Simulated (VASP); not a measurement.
# MgS: surface energy

MgS, slab, 14 atoms in the cell. PBEsol; PAW potentials S, Mg (PBE set).

Crystal: MgS, Fm-3m; Vacuum (Å): 12; k-point spacing in the plane (1/Å): 0.35; Face: (1 0 0); Atomic planes: 7; Free planes on each face: all; Starting cell: bulk cell relaxed first with the same functional.

## Input

INCAR.step1:
```
SYSTEM = MgS
ALGO = Normal ; EDIFF = 1E-7
ENCUT = 390 ; GGA = PS
ISMEAR = 0 ; KPAR = 8
LASPH = .True. ; LCHARG = .False.
LREAL = .False. ; LWAVE = .False.
NELM = 120 ; PREC = Accurate
SIGMA = 0.05
```

INCAR.step3, as INCAR.step1 but for:
```
+ DIPOL = 0.5 0.5 0.5
+ EDIFFG = -0.005
+ IBRION = 2
+ IDIPOL = 3
+ ISIF = 2
+ LDIPOL = .True.
+ LVACPOTAV = .True.
+ LVHAR = .True.
+ NSW = 80
```

KPOINTS.step1:
```
Automatic mesh
0
Gamma
  5 5 21
  0 0 0
```

KPOINTS.step2:
```
Automatic mesh
0
Gamma
  5 5 1
  0 0 0
```

POSCAR.step1:
```
MgS
1.0
    3.6615294032      0.0000000000      0.0000000000
    0.0000000000      3.6615294032      0.0000000000
    1.8307647016      1.8307647016      2.5890922705
S Mg
1 1
Direct
    0.5000000000      0.5000000000      0.0000000000
    0.0000000000      0.0000000000      0.0000000000
```

POSCAR.step2:
```
MgS
1.0
    3.6615294032      0.0000000000      0.0000000000
    0.0000000000      3.6615294032      0.0000000000
    0.0000000000      0.0000000000     27.5345536228
S Mg
7 7
Direct
    0.7500000000      0.7500000000      0.2179080178
    0.2500000000      0.2500000000      0.3119386785
    0.7500000000      0.7500000000      0.4059693392
    0.2500000000      0.2500000000      0.5000000000
    0.7500000001      0.7500000001      0.5940306608
    0.2500000001      0.2500000001      0.6880613215
    0.7500000001      0.7500000001      0.7820919822
    0.2500000000      0.2500000000      0.2179080178
    0.7500000000      0.7500000000      0.3119386785
    0.2500000000      0.2500000000      0.4059693392
    0.7500000000      0.7500000000      0.5000000000
    0.2500000001      0.2500000001      0.5940306608
    0.7500000001      0.7500000001      0.6880613215
    0.2500000001      0.2500000001      0.7820919822
```

Commands (each step's output is kept before the next begins):
```
cat potpaw_PBE.64/S/POTCAR potpaw_PBE.64/Mg/POTCAR > POTCAR
cp INCAR.step1 INCAR
cp KPOINTS.step1 KPOINTS
cp POSCAR.step1 POSCAR
mpirun -np 8 vasp_std > vasp.out
rm WAVECAR CHG
cp KPOINTS.step2 KPOINTS
cp POSCAR.step2 POSCAR
mpirun -np 8 vasp_std > vasp.out
rm WAVECAR CHG
cp INCAR.step3 INCAR
mpirun -np 8 vasp_std > vasp.out
```

## Result

- Surface energy (J/m²): 0.50
- Surface energy, atoms not relaxed (J/m²): 0.57

Ionisation potential: 5.45 eV on both faces.

Electron affinity: 2.48 eV on both faces.

Spacings from the top against the bulk: -1.3 %, +0.7 %, -0.1 %.

Limits: The face is cut as in the bulk; no reconstruction is tried; band edges are those on the mesh, and even and odd meshes hold different points.

VASP 6.6.1 took 113 s on 8 cores (Intel Xeon 6975P-C (Granite Rapids)), a shared host.
